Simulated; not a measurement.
## Property card for CdHg$_{3}$Te$_{4}$

Computed with DFT PBE, scalar-relativistic, plane waves, PAW.

Cutoff 420 eV; k points 10×10×10 on the computed 8-atom cell (Γ-centred); Gaussian smearing, width 0.10 eV; no spin polarisation.

The structure is relaxed at this level of theory with its symmetry kept, and needn't be the ground state of this composition.

```cif
data_structure
_symmetry_space_group_name_H-M 'I4/mmm'
_symmetry_Int_Tables_number 139
_cell_length_a 6.1208
_cell_length_b 6.1208
_cell_length_c 12.3612
_cell_angle_alpha 90.000
_cell_angle_beta 90.000
_cell_angle_gamma 90.000
_cell_volume 463.10
loop_
_atom_site_label
_atom_site_type_symbol
_atom_site_symmetry_multiplicity
_atom_site_Wyckoff_symbol
_atom_site_fract_x
_atom_site_fract_y
_atom_site_fract_z
_atom_site_occupancy
Cd1 Cd 2 b 0.50000 0.50000 0.00000 1
Hg1 Hg 2 a 0.00000 0.00000 0.00000 1
Hg2 Hg 4 d 0.00000 0.50000 0.25000 1
Te1 Te 4 e 0.50000 0.50000 0.24260 1
Te2 Te 4 c 0.00000 0.50000 0.00000 1
```

```json
{
  "Space group": "I4/mmm (No. 139)",
  "Volume per atom": "28.94 Å³",
  "Formation energy from the elements' standard states (uncorrected)": "-0.090 eV/atom",
  "Kohn–Sham band gap": "none (metal)",
  "Density of states at the Fermi level": "4.8 states/eV per cell",
  "Orbital (Löwdin) character within 0.5 eV of the Fermi level": "Te 5p 80 %, Hg 6s 9 %, unprojected 5 %",
  "Bader charge by site (e)": "Cd (1 in the cell) 0.53, Hg (1 in the cell) 0.11, Hg (2 in the cell) 0.10, Te (2 in the cell) -0.18, Te (2 in the cell) -0.24"
}
```

Spin-orbit coupling is left out, which matters for the bands of heavy elements.

Another cell of CdHg3Te4 relaxed alike, in P-4m2, lies 155 meV/atom lower, so this cell isn't the stable form at this level.

The cell was found from a structure generator's guess, not taken from experiment. Löwdin shares on free-atom orbitals overweight diffuse shells.

Wall time of the runs with 8 atoms in the input, where recorded: PBE cell relaxation (2 runs), 2.9 to 3.6 min each; PBE single point, 3.8 min. They ran on one thread of Intel Xeon 6975P-C (Granite Rapids). Launch command: `dft run input.yaml --threads 1 --pin off --max-ram 2560MiB --backend cpu --events-out ev --progress --plain --runs-dir out`. The times give a sense of scale, and aren't a controlled comparison. The hosts were shared, and the program was a development build.
